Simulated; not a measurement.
**YbP, relaxed from a PbO-type start to space group P4/mmm (read at 0.02 Å)**

Method: PBE+U (U_eff = 6 eV on Yb 4f), scalar-relativistic; collinear spin; PAW, 420 eV, 6×6×8 k-mesh, Gaussian smearing of 0.05 eV. The datasets are the program's generated set soft_2.

```cif
data_structure
_symmetry_space_group_name_H-M 'P 1'
_symmetry_Int_Tables_number 1
_cell_length_a 5.2363
_cell_length_b 5.2363
_cell_length_c 3.0956
_cell_angle_alpha 90.000
_cell_angle_beta 90.000
_cell_angle_gamma 90.000
_cell_volume 84.88
loop_
_atom_site_label
_atom_site_type_symbol
_atom_site_fract_x
_atom_site_fract_y
_atom_site_fract_z
_atom_site_occupancy
Yb1 Yb 0.50000 0.00000 0.49984 1
Yb2 Yb 0.00000 0.50000 0.50016 1
P1 P 0.00000 0.00000 0.00000 1
P2 P 0.50000 0.50000 0.00000 1
```

The start was a prototype's sites filled with these elements. The Crystallography Open Database lists the compound in space group Fm-3m (rock salt), so this is a trial structure.

Magnetic state: non-magnetic, site spin moments none.

**Question.** Which orbitals carry the states at the Fermi level, and how many states are there?

**Answer.** Within 0.1 eV of it: P 3p 67 %, Yb 5d 17 %, Yb 4f 12 % (shares among the projected shells; no valence p shell of Yb is among them). The Fermi level sits on a steep edge: the density of states is 3.0, 2.3 and 1.8 states/eV per cell at −0.1, 0 and +0.1 eV.

Density of states (tetrahedra, averaged over 0.5 eV; states/eV per cell of 4 atoms; energy in eV from the Fermi level; projections on Löwdin-orthogonalised atomic orbitals, summed over sites):

| E | total | Yb 4f up | Yb 4f down | P 3p | Yb 5d up | Yb 5d down |
| --- | --- | --- | --- | --- | --- | --- |
| -5.10 | 0.0 | 0.0 | 0.0 | 0.0 | 0.0 | 0.0 |
| -4.60 | 0.4 | 0.0 | 0.0 | 0.2 | 0.1 | 0.1 |
| -4.10 | 1.0 | 0.0 | 0.0 | 0.6 | 0.1 | 0.1 |
| -3.60 | 2.4 | 0.0 | 0.0 | 1.5 | 0.2 | 0.2 |
| -3.10 | 3.4 | 0.1 | 0.1 | 2.1 | 0.4 | 0.4 |
| -2.60 | 3.3 | 0.2 | 0.2 | 1.9 | 0.4 | 0.4 |
| -2.10 | 4.3 | 0.9 | 0.9 | 1.8 | 0.3 | 0.3 |
| -1.60 | 45.6 | 21.9 | 21.9 | 1.3 | 0.2 | 0.2 |
| -1.10 | 10.4 | 4.1 | 4.1 | 1.5 | 0.3 | 0.3 |
| -0.60 | 3.0 | 0.4 | 0.4 | 1.5 | 0.2 | 0.2 |
| -0.10 | 2.7 | 0.2 | 0.2 | 1.7 | 0.2 | 0.2 |
| 0.40 | 1.2 | 0.0 | 0.0 | 0.8 | 0.1 | 0.1 |
| 0.90 | 1.1 | 0.0 | 0.0 | 0.5 | 0.2 | 0.2 |
| 1.40 | 1.5 | 0.0 | 0.0 | 0.5 | 0.4 | 0.4 |
| 1.90 | 2.0 | 0.0 | 0.0 | 0.6 | 0.6 | 0.6 |
| 2.40 | 2.4 | 0.0 | 0.0 | 0.5 | 0.8 | 0.8 |
| 2.90 | 2.8 | 0.0 | 0.0 | 0.3 | 1.0 | 1.0 |
| 3.40 | 1.7 | 0.0 | 0.0 | 0.1 | 0.6 | 0.6 |
| 3.90 | 3.7 | 0.0 | 0.0 | 0.2 | 1.3 | 1.3 |
| 4.40 | 3.8 | 0.0 | 0.0 | 0.2 | 1.2 | 1.2 |
| 4.90 | 2.9 | 0.0 | 0.0 | 0.2 | 0.8 | 0.8 |

Scalar-relativistic only: spin–orbit splittings of the heavy atoms' levels are missing. The run wasn't fully tested for a lower electronic state. The run holds 0.9 f electrons more on Yb than the trivalent ion has, so it is divalent here. In such compounds it is trivalent as a rule, so this state is likely an artefact, and the extra f charge swells the ion.

The run behind this (4 atoms in its input, 2 SCF iterations) took 44 s of wall time on 2 threads of Arm Neoverse V2, with a peak memory of 0.98 GiB. The command was `dft run input.yaml --threads 2 --pin off --max-ram 2662MiB --backend cpu --events-out ev --progress --plain --runs-dir out`. The host was shared with other jobs. The program was a development build.
